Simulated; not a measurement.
**Na started on a Ti site in perovskite SrTiO3, 40 atoms, charge −3**

Aim: a base single point, then the same cell under other settings, to see what each one moves.

All numbers are computed with an electronic-structure code (PAW, plane waves).

1 further run of the same task is left out (it didn't finish).

### 1 The starting cell

40 atoms (8 Sr, 1 Na, 7 Ti, 24 O); a = 7.783 Å, b = 7.783 Å, c = 7.783 Å, α = 90.00°, β = 90.00°, γ = 90.00°. All atoms were shaken off their sites by about 0.07 Å along each axis. Defect site 1: (0.250, 0.250, 0.250).

### 2 PBEsol on the given atoms

Contents of in.yaml:

```yaml
crystal:
  lattice:
    - [7.782821, 0.000000, 0.000000]
    - [0.000000, 7.782821, 0.000000]
    - [0.000000, 0.000000, 7.782821]
  atoms:
    - { symbol: Sr, position: [0.996379, 0.997067, 0.003663] }
    - { symbol: Sr, position: [0.998643, 0.993027, 0.509835] }
    - { symbol: Sr, position: [0.985988, 0.493087, 0.997278] }
    - { symbol: Sr, position: [0.009181, 0.500011, 0.496129] }
    - { symbol: Sr, position: [0.497712, 0.997913, 0.994847] }
    - { symbol: Sr, position: [0.500629, 0.991460, 0.512688] }
    - { symbol: Sr, position: [0.508358, 0.512546, 0.994559] }
    - { symbol: Sr, position: [0.491820, 0.510521, 0.506168] }
    - { symbol: Na, position: [0.254584, 0.246530, 0.259956] }
    - { symbol: Ti, position: [0.256083, 0.246262, 0.766811] }
    - { symbol: Ti, position: [0.246950, 0.770677, 0.248560] }
    - { symbol: Ti, position: [0.245224, 0.752713, 0.746722] }
    - { symbol: Ti, position: [0.766290, 0.233834, 0.252200] }
    - { symbol: Ti, position: [0.755855, 0.250377, 0.756111] }
    - { symbol: Ti, position: [0.746640, 0.744789, 0.257981] }
    - { symbol: Ti, position: [0.762160, 0.757135, 0.747676] }
    - { symbol: O, position: [0.246665, 0.236357, 0.003118] }
    - { symbol: O, position: [0.257993, 0.245087, 0.512195] }
    - { symbol: O, position: [0.258229, 0.742328, 0.003723] }
    - { symbol: O, position: [0.253875, 0.760636, 0.512845] }
    - { symbol: O, position: [0.746440, 0.245005, 0.013115] }
    - { symbol: O, position: [0.744813, 0.245660, 0.509937] }
    - { symbol: O, position: [0.752536, 0.741983, 0.992926] }
    - { symbol: O, position: [0.727991, 0.753909, 0.504298] }
    - { symbol: O, position: [0.003877, 0.236230, 0.259390] }
    - { symbol: O, position: [0.990636, 0.259151, 0.761831] }
    - { symbol: O, position: [0.987436, 0.758292, 0.246740] }
    - { symbol: O, position: [0.004609, 0.756701, 0.751012] }
    - { symbol: O, position: [0.495439, 0.252217, 0.253217] }
    - { symbol: O, position: [0.502345, 0.251949, 0.727992] }
    - { symbol: O, position: [0.484288, 0.760797, 0.247342] }
    - { symbol: O, position: [0.507758, 0.743626, 0.743002] }
    - { symbol: O, position: [0.246702, 0.009673, 0.244135] }
    - { symbol: O, position: [0.258458, 0.004127, 0.759024] }
    - { symbol: O, position: [0.244238, 0.484594, 0.246892] }
    - { symbol: O, position: [0.256100, 0.472484, 0.746333] }
    - { symbol: O, position: [0.746254, 0.003384, 0.242335] }
    - { symbol: O, position: [0.734464, 0.997198, 0.744060] }
    - { symbol: O, position: [0.740992, 0.500499, 0.251865] }
    - { symbol: O, position: [0.765400, 0.484557, 0.743165] }
  symmetry: { detect: false }
kpoints:
  mp_grid: { grid: [1, 1, 1], shift: [0.25, 0.25, 0.25] }
hamiltonian:
  xc: pbesol
total_charge: -3
scf:
  occupations: { method: fermi_dirac, width: 0.01 }
output:
  forces: true
  eigenvalues: true
  populations: true
  charged_corrections: { epsilon: 300 }
  eigenstates: { kpoints: [[0.25, 0.25, 0.25]], e_range: [-6.0, 6.0], localisation: true }
```

Launch:

```sh
dft run in.yaml --threads 8 --pin off --max-ram 13300MiB --runs-dir r --events-out ev --progress --plain
```

The base run's log is left out here. Its report gave:

```tsv
item	value
plane waves	9171
k points	1
bands	200
electrons	320
SCF iterations	9
free energy (eV)	-60212.1466
E at zero smearing (eV)	-60212.1466
Fermi energy (eV)	11.418
largest force (eV/Å)	6.762 on atom 35
monopole term (eV)	0.079
```

Wall time 8.7 s (8 threads of AMD EPYC 7R43, shared host); peak memory 1.1 GiB.

Spacing of the frontier levels at the single k point (¼, ¼, ¼): 0.35 eV (11.244 to 11.592 eV).

The states next to the gap (eigenstates.tsv), from the top filled level:

```tsv
level (eV)	spin	filling	atoms sharing it	main element	its share	largest atom
-0.58	both	2.00	4.7	O	0.90	O18 (0.42)
-0.42	both	2.00	3.5	O	0.89	O29 (0.52)
-0.29	both	2.00	5.8	O	0.92	O18 (0.28)
-0.11	both	2.00	4.7	O	0.91	O29 (0.39)
0.00	both	2.00	3.7	O	0.91	O29 (0.48)
0.35	both	0.00	6.4	Ti	0.73	Ti16 (0.28)
0.38	both	0.00	5.1	Ti	0.73	Ti16 (0.32)
0.54	both	0.00	5.0	Ti	0.73	Ti16 (0.36)
```

### 3 Run again with occupations Methfessel–Paxton, xc grid 3

Edit in.yaml of step 2 so:

```diff
@@ -49,2 +49,3 @@
   mp_grid: { grid: [1, 1, 1], shift: [0.25, 0.25, 0.25] }
+basis: { xc_grid: 3 }
 hamiltonian:
@@ -53,3 +54,4 @@
 scf:
-  occupations: { method: fermi_dirac, width: 0.01 }
+  occupations: { method: methfessel_paxton, width: 0.01 }
+  max_iter: 90
 output:
@@ -57,4 +59,2 @@
   eigenvalues: true
-  populations: true
-  charged_corrections: { epsilon: 300 }
-  eigenstates: { kpoints: [[0.25, 0.25, 0.25]], e_range: [-6.0, 6.0], localisation: true }
+  stress: true
```

Launch:

```sh
dft run in.yaml --threads 8 --pin off --max-ram 13300MiB --runs-dir r --events-out ev --progress --plain
```

Output (excerpt; [...] marks lines left out):

```text
Pseudopotentials: kind: paw
Functional definition: PBEsol
[...]
Crystal: 40 atoms, lattice volume = 471.423 Å³
Basis set: ecut = 420 eV, 9171 PW (Γ), exchange–correlation on 162×162×162 points (27 copies of the dense FFT grid, shifted against one another)
Bands: 200, of which v1, the nominal top of the filled ones, is band 160 counted from 1 (159 counted from 0)
Symmetry: 1 space group operations
k-points: 1
[...]
SCF iter   1: F=—  HF=-60213.908250 eV  |F-HF|=—  |Δ(HF+E_count)|=         —  Δρ=3.21e-2  dr2=6.41e0  ethr=1.77e-3  ⟨swp⟩=8.0  Hψ=892  notcnv=0  defer=14
[...]
SCF iter   9: F=-60212.146646 eV  HF=-60212.146646 eV  |F-HF|=1.80e-8  |Δ(HF+E_count)|=   1.23e-9  S|Δr|=    0.00e0  Δρ=3.18e-6  dr2=4.43e-8  ethr=3.13e-11  ⟨swp⟩=13.0  Hψ=896  notcnv=0
[...]
SCF converged after 9 iterations
Stability not checked: this state was not tested for a lower state beside it, because cold or Methfessel-Paxton smearing, or corrected tetrahedra, fill the levels in a way that the test cannot read (fill_not_monotonic; see scf.lower_state_search)
Free energy (F): -60212.146646 eV
[...]
E sigma→0 (E₀):  -60212.146646 eV
Fermi energy:    11.418468 eV
Step filling:    the computed levels leave a gap of 0.3481 eV = 34.8 smearing widths at the electron count; against every level under it full and every level over it empty, smearing changes F+E_penalty+E_count by +1.63e-131 meV and its σ→0 estimate by -2.46e-129 meV
[...]
--- Forces (eV/Å), atoms counted from 1 ---
  atom   1  Sr     0.93775977     1.09332894     0.90213627
  atom   2  Sr     0.90967824     1.96694465    -1.02643272
  atom   3  Sr     1.49305974    -0.70679739     1.14747066
  atom   4  Sr     0.90342844    -1.82348583    -0.84592765
  atom   5  Sr    -0.51486874     1.13964597     1.22800960
  atom   6  Sr    -0.77980879     2.16643423    -1.02927796
  atom   7  Sr    -1.19271420    -1.34521283     1.26737733
  atom   8  Sr    -0.57083513    -2.23320308    -1.15562922
[...]
--- Stress (GPa, compression-positive) ---
       -1.132299      -0.648479      -0.505224
       -0.648478      -0.115804      -0.676776
       -0.505224      -0.676776      -2.118689
  P = ⅓ Tr σ = -1.1223 GPa (-11.223 kbar)
--- Band table (eV) ---
[...]
```

Wall time 4.2 s (8 threads of AMD EPYC 7R43, shared host); peak memory 1.1 GiB.

Against the first run: energy 0.0 meV/atom; forces by 0.000 eV/Å rms; frontier spacing 0.35 eV (base 0.35).

### 4 Changed settings: xc grid 1

Edit in.yaml of step 3 so:

```diff
@@ -49,3 +49,3 @@
   mp_grid: { grid: [1, 1, 1], shift: [0.25, 0.25, 0.25] }
-basis: { xc_grid: 3 }
+basis: { xc_grid: 1 }
 hamiltonian:
@@ -54,4 +54,4 @@
 scf:
-  occupations: { method: methfessel_paxton, width: 0.01 }
-  max_iter: 90
+  occupations: { method: fermi_dirac, width: 0.01 }
+  max_iter: 70
 output:
```

Launch:

```sh
dft run in.yaml --threads 8 --pin off --max-ram 13300MiB --runs-dir r --events-out ev --progress --plain
```

Output (excerpt; [...] marks lines left out):

```text
[... 2 set-up lines as earlier in the session ...]
[...]
Crystal: 40 atoms, lattice volume = 471.423 Å³
Basis set: ecut = 420 eV, 9171 PW (Γ)
Bands: 200, of which v1, the nominal top of the filled ones, is band 160 counted from 1 (159 counted from 0)
[... 1 set-up line as earlier in the session ...]
k-points: 1
[...]
SCF iter   1: F=—  HF=-60213.907641 eV  |F-HF|=—  |Δ(HF+E_count)|=         —  Δρ=3.21e-2  dr2=6.41e0  ethr=1.77e-3  ⟨swp⟩=8.0  Hψ=892  notcnv=0  defer=14
[...]
SCF iter   9: F=-60212.146075 eV  HF=-60212.146075 eV  |F-HF|=1.80e-8  |Δ(HF+E_count)|=  6.40e-10  Δρ=3.20e-6  dr2=4.45e-8  ethr=3.13e-11  ⟨swp⟩=13.0  Hψ=896  notcnv=0
[...]
SCF converged after 9 iterations
Free energy (F): -60212.146075 eV
[...]
E sigma→0 (E₀):  -60212.146075 eV
Entropy (-TS):   -0.000000 eV (-0.000 meV/atom)
Fermi energy:    11.418224 eV
[...]
--- Forces (eV/Å), atoms counted from 1 ---
  atom   1  Sr     0.93775504     1.09331298     0.90224844
  atom   2  Sr     0.90974640     1.96696232    -1.02649205
  atom   3  Sr     1.49299295    -0.70678897     1.14745095
  atom   4  Sr     0.90341103    -1.82353050    -0.84592351
  atom   5  Sr    -0.51490189     1.13966176     1.22799891
  atom   6  Sr    -0.77983181     2.16642118    -1.02925352
  atom   7  Sr    -1.19266043    -1.34526147     1.26744160
  atom   8  Sr    -0.57082727    -2.23323658    -1.15562789
[...]
--- Stress (GPa, compression-positive) ---
       -1.132461      -0.647720      -0.505715
       -0.647719      -0.115438      -0.676421
       -0.505715      -0.676421      -2.117107
  P = ⅓ Tr σ = -1.1217 GPa (-11.217 kbar)
--- Band table (eV) ---
[...]
```

Wall time 3.6 s (8 threads of AMD EPYC 7R43, shared host); peak memory 0.93 GiB.

Compared with the base run, energy 0.0 meV/atom; forces by 0.002 eV/Å rms; frontier spacing 0.35 eV (base 0.35).

### 5 Variant: density cutoff ratio 2, charge changed by 1, dispersion D3(BJ)

Edit in.yaml of step 4 so:

```diff
@@ -49,9 +49,10 @@
   mp_grid: { grid: [1, 1, 1], shift: [0.25, 0.25, 0.25] }
-basis: { xc_grid: 1 }
+basis: { ecutrho_ratio: 2 }
 hamiltonian:
   xc: pbesol
-total_charge: -3
+  dispersion: d3bj
+total_charge: -2
 scf:
   occupations: { method: fermi_dirac, width: 0.01 }
-  max_iter: 70
+  max_iter: 60
 output:
```

Launch:

```sh
dft run in.yaml --threads 8 --pin off --max-ram 13300MiB --runs-dir r --events-out ev --progress --plain
```

Output (excerpt; [...] marks lines left out):

```text
settings of this run that can trade accuracy for cost: basis.ecutrho_ratio < 4. Do not mix this run's numbers with those of runs without the same settings; the input reference describes each key
[... 2 set-up lines as earlier in the session ...]
[...]
Crystal: 40 atoms, lattice volume = 471.423 Å³
Basis set: ecut = 420 eV, 9171 PW (Γ), exchange–correlation on 96×96×96 points (8 copies of the dense FFT grid, shifted against one another)
Bands: 200, of which v1, the nominal top of the filled ones, is band 160 counted from 1 (159 counted from 0)
[... 1 set-up line as earlier in the session ...]
k-points: 1
[...]
SCF iter   1: F=—  HF=-60233.887823 eV  |F-HF|=—  |Δ(HF+E_count)|=         —  Δρ=2.57e-2  dr2=3.05e0  ethr=1.77e-3  ⟨swp⟩=8.0  Hψ=895  notcnv=0  defer=13
[...]
E sigma→0 (E₀):  -60233.098394 eV
Entropy (-TS):   -0.022440 eV (-0.561 meV/atom)
Fermi energy:    10.544936 eV
[...]
--- Forces (eV/Å), atoms counted from 1 ---
  atom   1  Sr     0.84414374     0.93896280     0.74454005
  atom   2  Sr     0.73413522     1.75870232    -0.91709935
  atom   3  Sr     1.29077993    -0.59254072     0.92876684
  atom   4  Sr     0.60758145    -1.63537678    -0.60538859
  atom   5  Sr    -0.45319279     0.85885937     0.95386779
  atom   6  Sr    -0.61785653     1.84585928    -0.79304936
  atom   7  Sr    -1.01614766    -1.10420198     0.96382137
  atom   8  Sr    -0.30161281    -1.89588535    -0.80085766
[...]
--- Stress (GPa, compression-positive) ---
       -2.525296      -0.274867      -0.111362
       -0.274867      -1.143293      -0.347086
       -0.111362      -0.347086      -3.290394
  P = ⅓ Tr σ = -2.3197 GPa (-23.197 kbar)
--- Band table (eV) ---
[...]
settings of this run that can trade accuracy for cost: basis.ecutrho_ratio < 4. Do not mix this run's numbers with those of runs without the same settings; the input reference describes each key
```

It took 4.5 s on 8 threads of AMD EPYC 7R43, shared host; peak memory 0.89 GiB.

Against the first run: forces by 0.252 eV/Å rms. Total energies of different functionals, charges or dispersion terms don't compare. These settings are too loose to trust, converged or not.

### 6 Variant: functional r²SCAN

Edit in.yaml of step 5 so:

```diff
@@ -49,10 +49,8 @@
   mp_grid: { grid: [1, 1, 1], shift: [0.25, 0.25, 0.25] }
-basis: { ecutrho_ratio: 2 }
 hamiltonian:
-  xc: pbesol
-  dispersion: d3bj
-total_charge: -2
+  xc: r2scan
+total_charge: -3
 scf:
   occupations: { method: fermi_dirac, width: 0.01 }
-  max_iter: 60
+  max_iter: 100
 output:
```

Launch:

```sh
dft run in.yaml --threads 8 --pin off --max-ram 13300MiB --runs-dir r --events-out ev --progress --plain
```

Output (excerpt; [...] marks lines left out):

```text
[... 1 set-up line as earlier in the session ...]
Functional definition: r2SCAN
[...]
Crystal: 40 atoms, lattice volume = 471.423 Å³
Basis set: ecut = 500 eV, 11981 PW (Γ), exchange–correlation on 240×240×240 points (64 copies of the dense FFT grid, shifted against one another)
Bands: 200, of which v1, the nominal top of the filled ones, is band 160 counted from 1 (159 counted from 0)
[... 1 set-up line as earlier in the session ...]
k-points: 1
[...]
SCF iter   1: F=—  HF=-61134.404356 eV  |F-HF|=—  |Δ(HF+E_count)|=         —  Δρ=3.61e-2  dr2=1.11e1  dr2_τ=2.39e0  ethr=1.77e-3  ⟨swp⟩=7.0  Hψ=889  notcnv=0  defer=14
[...]
SCF iter  12: F=-61133.318401 eV  HF=-61133.318401 eV  |F-HF|=2.27e-8  |Δ(HF+E_count)|=   1.92e-8  Δρ=3.22e-6  dr2=5.26e-8  dr2_τ=5.79e-9  ethr=3.13e-11  ⟨swp⟩=13.0  Hψ=835  notcnv=0
[...]
SCF converged after 12 iterations
Free energy (F): -61133.318401 eV
[...]
E sigma→0 (E₀):  -61133.318401 eV
Fermi energy:    11.476171 eV
[...]
--- Forces (eV/Å), atoms counted from 1 ---
  atom   1  Sr     1.02380028     1.19239016     0.95996408
  atom   2  Sr     0.99478817     2.15443544    -1.13616817
  atom   3  Sr     1.67951195    -0.76120928     1.27505932
  atom   4  Sr     0.96682847    -1.97665827    -0.91475364
  atom   5  Sr    -0.55775555     1.25614444     1.35164514
  atom   6  Sr    -0.87555336     2.37807522    -1.18885526
  atom   7  Sr    -1.32070153    -1.53156657     1.38542560
  atom   8  Sr    -0.61123510    -2.46001137    -1.30114912
[...]
--- Stress (GPa, compression-positive) ---
        1.351173      -0.564259      -0.404559
       -0.564259       2.342852      -0.584629
       -0.404558      -0.584629       0.354599
  P = ⅓ Tr σ = 1.3495 GPa (13.495 kbar)
--- Band table (eV) ---
[...]
```

It took 9.7 s on 8 threads of AMD EPYC 7R43, shared host; peak memory 1.7 GiB.

Against the first run: forces by 0.123 eV/Å rms; frontier spacing 0.48 eV (base 0.35). Total energies of different functionals, charges or dispersion terms don't compare.

### 7 Results

| settings | status | cycles | time | energy from base (meV/atom) | forces from base (eV/Å rms) | filled to empty level on the mesh (eV) |
| --- | --- | --- | --- | --- | --- | --- |
| base | converged | 9 | 8.7 s (8 CPU threads) | 0 | 0 | 0.35 |
| occupations Methfessel–Paxton, xc grid 3 | converged | 9 | 4.2 s (8 CPU threads) | 0.0 | 0.000 | 0.35 |
| xc grid 1 | converged | 9 | 3.6 s (8 CPU threads) | 0.0 | 0.002 | 0.35 |
| density cutoff ratio 2, charge changed by 1, dispersion D3(BJ) | converged, settings too loose | 20 | 4.5 s (8 CPU threads) | - | 0.252 | - |
| functional r²SCAN | converged | 12 | 9.7 s (8 CPU threads) | - | 0.123 | 0.48 |

Among these variants the forces move most with density cutoff ratio 2, charge changed by 1, dispersion D3(BJ) (0.252 eV/Å rms) and least with occupations Methfessel–Paxton, xc grid 3 (0.000).
